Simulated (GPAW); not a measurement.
# TiAs (Pm-3m) in GPAW: reference runs

Aim: a first look at TiAs with PBE, on the cell as given.

All numbers are computed with GPAW 26.7.0; they aren't measurements. Logs are shortened: lines on timing, memory, paths and dates and some standing lists are left out, and cuts for length are marked. The log counts tension as positive stress, the text compression.

## Step 1: Starting point

The structure is cubic, space group Pm-3m (No. 221). The conventional cell has a = 3.195 Å, b = 3.195 Å, c = 3.195 Å, α = 90.00°, β = 90.00°, γ = 90.00°. Around Ti (site symmetry m-3m) lie 8 As at 2.77 Å. As (site symmetry m-3m) has 8 Ti at 2.77 Å as nearest neighbours.

The cell was built by a generator and needn't be a form met in nature.

## Step 2: Single point, PBE

run.py

```python
from ase import Atoms
from ase.dft.bandgap import bandgap
from ase.io import write
from ase.units import Bohr, GPa
from gpaw import GPAW, PW
from gpaw.elf import elf_from_dft_calculation

atoms = Atoms(['Ti', 'As'],
              cell=[[3.19461, 0.0, 0.0],
                    [0.0, 3.19461, 0.0],
                    [0.0, 0.0, 3.19461]],
              scaled_positions=[[0.5, 0.5, 0.5],
                                [0.0, 0.0, 0.0]],
              pbc=True)

calc = GPAW(mode=PW(600),
            xc='PBE',
            kpts={'size': (8, 8, 8), 'gamma': True},
            occupations={'name': 'fermi-dirac', 'width': 0.05},
            nbands=19,
            convergence={'density': 1e-05, 'energy': 1e-05},
            maxiter=150,
            txt='gpaw.txt')
atoms.calc = calc
energy = atoms.get_potential_energy()
forces = atoms.get_forces()
stress = atoms.get_stress()
calc.write('gs.gpw')
write('result.traj', atoms)
print(f'Energy: {energy:.6f} eV')
print('Forces (eV/A):')
print(forces.round(4))
print('Stress (GPa):', (stress / GPa).round(3))
print('Fermi level:', round(calc.get_fermi_level(), 4), 'eV')
print(f'Gap: {bandgap(calc)[0]:.4f} eV, direct: {bandgap(calc, direct=True)[0]:.4f} eV')

# fields on the real-space grid
write('density.cube', atoms, data=calc.get_pseudo_density() * Bohr**3)
write('potential.cube', atoms, data=calc.get_electrostatic_potential())
write('elf.cube', atoms, data=elf_from_dft_calculation(calc).data)
```

Potentials or basis: GPAW PAW data sets (gpaw-data 1.2.1), pw.

The run is started by

```bash
$ OMP_NUM_THREADS=1 python run.py
```

gpaw.txt:

```text
__  _  _
 | _ |_)|_||  |
 |__||  | ||/\| - 26.7.0

Input parameters:
  mode=PW(ecut=600.0),
  convergence={'density': 1e-05, 'energy': 1e-05},
  kpts=MonkhorstPack(size=(8, 8, 8), gamma=True),
  maxiter=150,
  nbands=19,
  occupations=Occupations(name='fermi-dirac', width=0.05),
  xc=XC(name='PBE')

Diagonalizing LCAO Hamiltonian
Converting LCAO to pw mode
   .-------.
  /|       |
 * |       |
 | |  Ti   |
 | .-------.
 |/       /
 As------*

Atoms  # Å, Bohr magnetons
|   | symbol |        x |        y |        z |    initial magnetic moments |
|---|--------|----------|----------|----------|-----------------------------|
| 0 |     Ti | 1.597305 | 1.597305 | 1.597305 | ( 0.0000,  0.0000,  0.0000) |
| 1 |     As | 0.000000 | 0.000000 | 0.000000 | ( 0.0000,  0.0000,  0.0000) |

Unit cell  # Å
| periodic |        x |        y |        z |  lengths |    angles |
|----------|----------|----------|----------|----------|-----------|
|      yes | 3.194610 | 0.000000 | 0.000000 | 3.194610 | 90.000000 |
|      yes | 0.000000 | 3.194610 | 0.000000 | 3.194610 | 90.000000 |
|      yes | 0.000000 | 0.000000 | 3.194610 | 3.194610 | 90.000000 |

Number of symmetries: 48
Symmetry operations  # r_c * U_cc + t_c -> r_c
|    | kind |            matrix            |
|----|------|------------------------------|
|  0 |  E   |  1, 0, 0,  0, 1, 0,  0, 0, 1 |
|  1 |  σ   |  1, 0, 0,  0, 1, 0,  0, 0,-1 |
|  2 |  σ   |  1, 0, 0,  0, 0, 1,  0, 1, 0 |
|  3 |  C4  |  1, 0, 0,  0, 0, 1,  0,-1, 0 |
|  4 |  C4  |  1, 0, 0,  0, 0,-1,  0, 1, 0 |
|  5 |  σ   |  1, 0, 0,  0, 0,-1,  0,-1, 0 |
|  6 |  σ   |  1, 0, 0,  0,-1, 0,  0, 0, 1 |
|  7 |  C2  |  1, 0, 0,  0,-1, 0,  0, 0,-1 |
|  8 |  σ   |  0, 1, 0,  1, 0, 0,  0, 0, 1 |
|  9 |  C2  |  0, 1, 0,  1, 0, 0,  0, 0,-1 |
| 10 |  C3  |  0, 1, 0,  0, 0, 1,  1, 0, 0 |
| 11 |  S6  |  0, 1, 0,  0, 0, 1, -1, 0, 0 |
| 12 |  S6  |  0, 1, 0,  0, 0,-1,  1, 0, 0 |
| 13 |  C3  |  0, 1, 0,  0, 0,-1, -1, 0, 0 |
| 14 |  C4  |  0, 1, 0, -1, 0, 0,  0, 0, 1 |
| 15 |  S4  |  0, 1, 0, -1, 0, 0,  0, 0,-1 |
| 16 |  C3  |  0, 0, 1,  1, 0, 0,  0, 1, 0 |
| 17 |  S6  |  0, 0, 1,  1, 0, 0,  0,-1, 0 |
| 18 |  σ   |  0, 0, 1,  0, 1, 0,  1, 0, 0 |
| 19 |  C4  |  0, 0, 1,  0, 1, 0, -1, 0, 0 |
| 20 |  C2  |  0, 0, 1,  0,-1, 0,  1, 0, 0 |
| 21 |  S4  |  0, 0, 1,  0,-1, 0, -1, 0, 0 |
| 22 |  S6  |  0, 0, 1, -1, 0, 0,  0, 1, 0 |
| 23 |  C3  |  0, 0, 1, -1, 0, 0,  0,-1, 0 |
| 24 |  S6  |  0, 0,-1,  1, 0, 0,  0, 1, 0 |
| 25 |  C3  |  0, 0,-1,  1, 0, 0,  0,-1, 0 |
| 26 |  C4  |  0, 0,-1,  0, 1, 0,  1, 0, 0 |
| 27 |  σ   |  0, 0,-1,  0, 1, 0, -1, 0, 0 |
| 28 |  S4  |  0, 0,-1,  0,-1, 0,  1, 0, 0 |
| 29 |  C2  |  0, 0,-1,  0,-1, 0, -1, 0, 0 |
| 30 |  C3  |  0, 0,-1, -1, 0, 0,  0, 1, 0 |
| 31 |  S6  |  0, 0,-1, -1, 0, 0,  0,-1, 0 |
| 32 |  C4  |  0,-1, 0,  1, 0, 0,  0, 0, 1 |
| 33 |  S4  |  0,-1, 0,  1, 0, 0,  0, 0,-1 |
| 34 |  S6  |  0,-1, 0,  0, 0, 1,  1, 0, 0 |
| 35 |  C3  |  0,-1, 0,  0, 0, 1, -1, 0, 0 |
| 36 |  C3  |  0,-1, 0,  0, 0,-1,  1, 0, 0 |
| 37 |  S6  |  0,-1, 0,  0, 0,-1, -1, 0, 0 |
| 38 |  σ   |  0,-1, 0, -1, 0, 0,  0, 0, 1 |
| 39 |  C2  |  0,-1, 0, -1, 0, 0,  0, 0,-1 |
| 40 |  σ   | -1, 0, 0,  0, 1, 0,  0, 0, 1 |
| 41 |  C2  | -1, 0, 0,  0, 1, 0,  0, 0,-1 |
| 42 |  C2  | -1, 0, 0,  0, 0, 1,  0, 1, 0 |
| 43 |  S4  | -1, 0, 0,  0, 0, 1,  0,-1, 0 |
| 44 |  S4  | -1, 0, 0,  0, 0,-1,  0, 1, 0 |
| 45 |  C2  | -1, 0, 0,  0, 0,-1,  0,-1, 0 |
| 46 |  C2  | -1, 0, 0,  0,-1, 0,  0, 0, 1 |
| 47 |  i   | -1, 0, 0,  0,-1, 0,  0, 0,-1 |

BZ-sampling:
  Number of BZ points: 512
  Number of IBZ points: 35

  Monkhorst-Pack size: [8, 8, 8]
  Monkhorst-Pack shift: [0.0625, 0.0625, 0.0625]

K-points  # in reciprocal-cell coordinates
|     |                                coordinates |     weight |
|-----|--------------------------------------------|------------|
|   0 | (  0.00000000,   0.00000000,   0.00000000) | 0.00195312 |
|   1 | (  0.12500000,   0.00000000,   0.00000000) | 0.01171875 |
|   2 | (  0.12500000,   0.12500000,   0.00000000) | 0.02343750 |
|   3 | (  0.12500000,   0.12500000,   0.12500000) | 0.01562500 |
|   4 | (  0.25000000,   0.00000000,   0.00000000) | 0.01171875 |
|   5 | (  0.25000000,   0.12500000,   0.00000000) | 0.04687500 |
|   6 | (  0.25000000,   0.12500000,   0.12500000) | 0.04687500 |
|   7 | (  0.25000000,   0.25000000,   0.00000000) | 0.02343750 |
|   8 | (  0.25000000,   0.25000000,   0.12500000) | 0.04687500 |
|   9 | (  0.25000000,   0.25000000,   0.25000000) | 0.01562500 |
| ... |                                            |            |
|  34 | (  0.50000000,   0.50000000,   0.50000000) | 0.00195312 |

Plane wave coefficients: 1108
Cutoff: 600.0 eV

Spin-components: 1 (collinear spins)
Bands:           19
Projectors:      11
Spin-degeneracy: 2
Datatype:        complex128

Parallelization:
  kpt:    1
  domain: 1
  band:   1

Density:
  Valence electrons: 17.0
  Components: 1
  Grid points: [20 20 20]
  Charge: 0.0  # |e|

Potential:
  Grid points: [20 20 20]

species:
  Ti:
    name:    Titanium
    Z:       22.0
    valence: 12
    core:    10
    charge:  0.0  # [|e|]
    compensation charges:
      type: gauss
      rc: 0.38  # [Å]
      lmax: 2
    cutoffs:
      filter: 2.23  # [Å]
      core: 1.02  # [Å]
    projectors
    | kind |    occ | energy [eV] | rcut [Å] |
    |------|--------|-------------|----------|
    |   3s |  2.000 |     -62.623 |    1.270 |
    |   4s |  2.000 |      -4.466 |    1.270 |
    |   3p |  6.000 |     -38.862 |    1.058 |
    |   4p |  0.000 |      -1.466 |    1.058 |
    |   3d |  2.000 |      -4.258 |    1.058 |
    |    d |        |      22.953 |    1.058 |

    Using partial waves for Ti as LCAO basis

  As:
    name:    Arsenic
    Z:       33.0
    valence: 5
    core:    28
    charge:  0.0  # [|e|]
    compensation charges:
      type: gauss
      rc: 0.33  # [Å]
      lmax: 2
    cutoffs:
      filter: 1.87  # [Å]
      core: 2.96  # [Å]
    projectors
    | kind |    occ | energy [eV] | rcut [Å] |
    |------|--------|-------------|----------|
    |   4s |  2.000 |     -14.487 |    1.058 |
    |   4p |  3.000 |      -5.196 |    1.058 |
    |    s |        |      12.725 |    1.058 |
    |    p |        |      22.016 |    1.058 |
    |    d |        |       0.000 |    1.058 |

    Using partial waves for As as LCAO basis

Reference energy: -84726.987882  # eV

eigensolver:
  PPCG
  Converge bands: occupied
  niter=2

density mixing:
  MSR1-Mixer
  Pratt-step length: 0.05
  Maximum mixing coefficient: 0.75
  Old densities: 10
  SVD Regularization: 0.005
  Good broyden scale: 1.0
  Trust region scale: 1.0
  Backstep threshold: 4.0
  History deletion threshold: 6.0
  Fourier metric: weight=20.0, sigma=0.015

occupation numbers:
  Fermi-Dirac:
    width: 0.0500  # eV

poisson solver:
  ecut: 4800.0  # eV

xc functional:
  name: PBE with 2 nearest neighbor stencil

convergence criteria:
- Maximum integral of absolute [dens]ity change: 1e-05 electrons / valence electron
- Maximum [total energy] change in last 3 cyles: 1e-05 eV / valence electron
- Maximum integral of absolute [eigenst]ate change: 4e-08 eV^2 / valence electron
maximum number of iterations: 150

SCF iterations
|iter     | |      energy | eigst |  dens |
|---------|-|-------------|-------|-------|
|iter:   1| |  -12.571104 | +0.08 |       |
|iter:   2| |  -12.530622 | -3.01 | -1.38 |
|iter:   3| |  -12.470796 | -2.35 | -1.46 |
|iter:   4| |  -12.471142 | -3.54 | -1.82 |
|iter:   5| |  -12.473882 | -3.33 | -2.06 |
|iter:   6| |  -12.474240 | -4.10 | -2.57 |
|iter:   7| |  -12.474247 | -6.18 | -3.58 |
|iter:   8| |  -12.474248c| -7.44c| -3.99 |
|iter:   9| |  -12.474248c| -8.20c| -5.17c|

Converged in 9 steps
Energy contributions relative to reference atoms: (reference = -84726.987882)

Energy contributions:
  Kinetic:          17.143072
  Coulomb:         -15.406789
  Zero:             -0.043300
  External:          0.000000
  Xc:              -14.157493
  Entropy:          -0.019476
  Spinorbit:         0.000000
  ----------------------------
  Free energy:     -12.483986
  Extrapolated:    -12.474248

dipole moment: (-10.581603, -10.581603, -10.581603)  # |e|*Ang

Fermi level: 9.622
Eigenvalues  # (at kpt = [0.000, 0.000, 0.000])
| band index |      eig [eV] | occ [0-2] |
|------------|---------------|-----------|
|          0 |       -47.259 |     2.000 |
|          1 |       -23.473 |     2.000 |
|          2 |       -23.473 |     2.000 |
|          3 |       -23.473 |     2.000 |
|          4 |        -3.678 |     2.000 |
|          5 |         8.361 |     2.000 |
|          6 |         8.361 |     2.000 |
|          7 |        10.362 |     0.000 |
|          8 |        10.362 |     0.000 |
|          9 |        10.362 |     0.000 |
|         10 |        11.466 |     0.000 |
|         11 |        11.466 |     0.000 |
|         12 |        11.466 |     0.000 |
|         13 |        15.210 |     0.000 |
|         14 |        18.802 |     0.000 |
|        ... |               |           |
|         18 |        28.225 |     0.000 |

No gap
No difference between direct/indirect transitions

Forces  # eV/Ang
|       x |       y |       z |
|---------|---------|---------|
| 0.00000 | 0.00000 | 0.00000 |  # Ti   0
| 0.00000 | 0.00000 | 0.00000 |  # As   1

Stress tensor  # eV/Ang^3
|        x |        y |        z |
|----------|----------|----------|
| 0.000861 | 0.000000 | 0.000000 |
| 0.000000 | 0.000861 | 0.000000 |
| 0.000000 | 0.000000 | 0.000861 |

# Writing to gs.gpw (mode='')
```

Wall time 11 s (1 thread of Arm Neoverse V2, shared host); peak memory 0.15 GiB.

What came out:

```
Free energy            : -12.4840 eV
Pressure               : -0.1 GPa
Band gap on the k mesh : none (metal or under the smearing width)
```
